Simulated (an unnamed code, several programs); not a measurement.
Zn2TeS, ordered on the zincblende lattice (P-4m2) with 4 atoms a cell, relaxed with r2SCAN in the unnamed code (plane waves, PAW): the symmetry is P-4m2 (No. 115, tetragonal); conventional cell a = 4.082 Å, c = 5.724 Å, 23.85 Å³ an atom. Around S lie 4 Zn at 2.39 Å; around Zn lie 2 S at 2.39 Å and 2 Te at 2.60 Å; around Te lie 4 Zn at 2.60 Å. The cell was then scaled with its shape and fractional coordinates held, which makes it stiffer than a relaxed compression. Computed, not measured; no magnetism was allowed, and whether the structure is a known phase isn't checked.

```tsv
V (Å³/atom)	E (meV/atom)
22.420	18.32
23.851	0.00
24.567	3.99
25.282	15.01
```

(1) Pass a cubic E = c₀ + c₁u + c₂u² + c₃u³, with u = V − 24.030 Å³, through these points.

(2) Where is the minimum, and what bulk modulus follows?

(3) Predict the energy and the pressure at the withheld volume, 23.136 Å³.

Answers

(1) c₀ = 0.27, c₁ = +2.904, c₂ = 7.823, c₃ = -0.5877 (meV and Å³).

(2) dE/du = 0 at u = -0.182, so V₀ = 23.85 Å³. B = V₀ d²E/dV² = 23.85 × (2c₂ + 6c₃u) = 23.85 × 16.286 = 388 meV/Å³, and 1 meV/Å³ is 0.16022 GPa: 62 GPa. A third-order Birch-Murnaghan fit to all five points gives 23.84 Å³ and 62 GPa.

(3) With u = -0.894: E ≈ 4.35 meV and P = −dE/dV ≈ +2.00 GPa. The run gives 4.29 meV and, from its stress, +1.99 GPa.

Timing: 5 of the runs behind this (r2SCAN single point; inputs of 4 atoms) took 9.2 to 10 s of wall time each (median 10 s), on 2 threads of Arm Neoverse V1. Launch command: `dft run input.yaml --threads 2 --pin off --max-ram 2764MiB --backend cpu --events-out ev --progress --plain --runs-dir out`. The hosts were shared, and the unnamed code was a development build.
